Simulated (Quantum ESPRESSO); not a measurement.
A run of Quantum ESPRESSO 7.5:

pw.in

```
&CONTROL
  calculation = 'scf'
  prefix = 'pwscf'
  outdir = './tmp'
  pseudo_dir = './pseudo'
  tprnfor = .true.
  tstress = .true.
  disk_io = 'nowf'
/
&SYSTEM
  ibrav = 0
  nat = 2
  ntyp = 2
  ecutwfc = 70
  nbnd = 15
  occupations = 'smearing'
  smearing = 'fd'
  degauss = 0.00367493
/
&ELECTRONS
  conv_thr = 4d-10
  electron_maxstep = 120
  mixing_beta = 0.5
/
ATOMIC_SPECIES
Ti    47.8670 Ti_ONCV_PBE-1.2.upf
P     30.9738 P_ONCV_PBE-1.2.upf
CELL_PARAMETERS angstrom
   2.1538468100   -1.9290511400    0.0000000000
   2.1538468100    1.9290511400    0.0000000000
  -1.9781149900    0.0000000000    4.2561098100
ATOMIC_POSITIONS crystal
Ti     0.0000000000    0.0000000000    0.0000000000
P      0.0000000000    0.0000000000    0.5000000000
K_POINTS automatic
5 5 3 0 0 0
```

Potentials or basis: SG15 PBE 1.2.

Run with:

```console
$ OMP_NUM_THREADS=1 mpirun -n 2 pw.x -nk 2 -in pw.in > pw.out
```

Hardware: 2 MPI ranks on Arm Neoverse N1, with other jobs on the host.

How long does it take, and how much memory?

Run time: 11 s on 2 MPI ranks on Arm Neoverse N1 (shared host), peak memory 0.12 GiB a rank. Counts: scf iterations 9, k pools 2, bands 15, k points 24, g dense 18949.
